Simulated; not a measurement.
Method: DFT PBE, scalar-relativistic, plane waves, PAW. Settings: cutoff 420 eV, Γ-centred meshes spaced at most about 0.3 Å⁻¹, and about 0.25 Å⁻¹ or finer for metals (2π included), Gaussian smearing. Cells run with spin keep no moment; the others have no spin polarisation.

Temperature and zero-point effects are left out.

Two forms of MoW2 were relaxed alike.

A.

```yaml
crystal:
  lattice:
    - [0.00000, 3.69984, 3.69984]
    - [3.69984, 0.00000, 3.69984]
    - [3.69984, 3.69984, 0.00000]
  atoms:
    - { symbol: Mo, position: [0.25000, 0.25000, 0.25000] }
    - { symbol: Mo, position: [0.00000, 0.00000, 0.00000] }
    - { symbol: W, position: [0.62500, 0.12500, 0.62500] }
    - { symbol: W, position: [0.62500, 0.62500, 0.12500] }
    - { symbol: W, position: [0.12500, 0.62500, 0.62500] }
    - { symbol: W, position: [0.62500, 0.62500, 0.62500] }
```

B.

```yaml
crystal:
  lattice:
    - [-1.33619, 2.29702, 4.00346]
    - [1.33619, -2.29702, 4.00346]
    - [1.33619, 2.29702, -4.00346]
  atoms:
    - { symbol: Mo, position: [0.00000, 0.00000, 0.00000] }
    - { symbol: W, position: [0.66796, 0.66796, 0.00000] }
    - { symbol: W, position: [0.33204, 0.33204, 0.00000] }
```

Task: Which form is favoured at zero pressure, and by what margin per atom?

Result: B is lower, by 56 meV/atom. A has the cubic Laves (C15) type, space group Fd-3m (No. 227), 16.9 Å³/atom and no gap on its mesh; B has Mo and W ordered on fcc sites, space group Immm (No. 71), 16.4 Å³/atom and no gap. Counting all near atoms (those within 1.25 times the shortest distance at each site; a plus sign parts nearer from farther groups), A has Mo 16, W 6+6 and B has Mo 4+8, W 4+8. The denser one is the lower, and pressure would at first widen the difference. Even the lower one lies +0.37 eV/atom against the reference forms of the elements (uncorrected), so neither is stable at this level. Both come from invented guesses. Shaken at random and relaxed again, B falls into a cell with Mo and W ordered on bcc sites, space group P-3m1 (No. 164), 0.37 eV/atom lower, so it is a saddle point or a shallow minimum. The lowest form computed isn't among them: it has the MoSi2 (C11b) type, space group I4/mmm (No. 139), 16.0 Å³/atom and lies 0.37 eV/atom below the best shown.

These runs have no spin–orbit coupling, which can matter for W. Cells without such a test can be saddle points. Some structure types and database cells were kept out of the candidates from the start, so a known form may be missing.
